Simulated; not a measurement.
Computed with DFT PBE, scalar-relativistic, plane waves, PAW. Settings: cutoff 420 eV, Γ-centred meshes spaced at most about 0.3 Å⁻¹, and about 0.25 Å⁻¹ or finer for metals (2π included), Gaussian smearing. No spin polarisation.

These are static total energies at zero pressure.

Two forms of Cd2Te were relaxed alike.

A.

```xyz
6
Lattice="6.1386 0.0000 0.0000 0.0000 7.2301 0.0000 0.0000 0.0000 4.4672" Properties=species:S:1:pos:R:3 pbc="T T T"
Cd    1.9237    6.4572    2.2336
Cd    4.2149    0.7729    2.2336
Cd    1.1456    2.8422    0.0000
Cd    4.9930    4.3880    0.0000
Te    3.0693    3.6151    2.2336
Te    0.0000    0.0000    0.0000
```

B.

```xyz
6
Lattice="4.5080 0.0000 0.0000 0.0000 4.5080 0.0000 0.0000 0.0000 9.8910" Properties=species:S:1:pos:R:3 pbc="T T T"
Cd    2.2540    2.2540    0.0000
Cd    0.0000    0.0000    0.0000
Cd    0.0000    0.0000    4.9455
Cd    2.2540    2.2540    4.9455
Te    2.2540    0.0000    8.0103
Te    0.0000    2.2540    1.8807
```

Question: Which would you expect to be lower, and how large is the difference?

Answer: A is lower, by 17 meV/atom. A has space group Pnnm (No. 58), 33.0 Å³/atom and no gap on its mesh; B has space group P4/nmm (No. 129), 33.5 Å³/atom and no gap. Counting Te atoms around Cd (those within 1.25 times the shortest such distance or 1.15 times the sum of covalent radii; the shortest distance is added where it is long for a bond; a slash parts the counts of unlike sites), A has Cd 3 and B has Cd 4/4 from 3.8 Å. In A, around Cd lie 1 Cd at 2.76 Å and 3 Te at 3.05–3.06 Å; Te has 6 Cd at 3.05–3.06 Å. In B, Cd on its first site has 4 Te at 2.94 Å and 4 Cd at 3.19 Å; Cd on its second site is surrounded by 4 Cd at 3.19 Å and 4 Te at 3.80 Å; Te has 4 Cd at 2.94 Å. Both come from invented guesses.

The k mesh leaves some 4 meV/atom of noise in the energy of each metallic cell. Spin–orbit coupling, which can matter for Te, is left out. Cells relaxed within their symmetry can be saddle points.
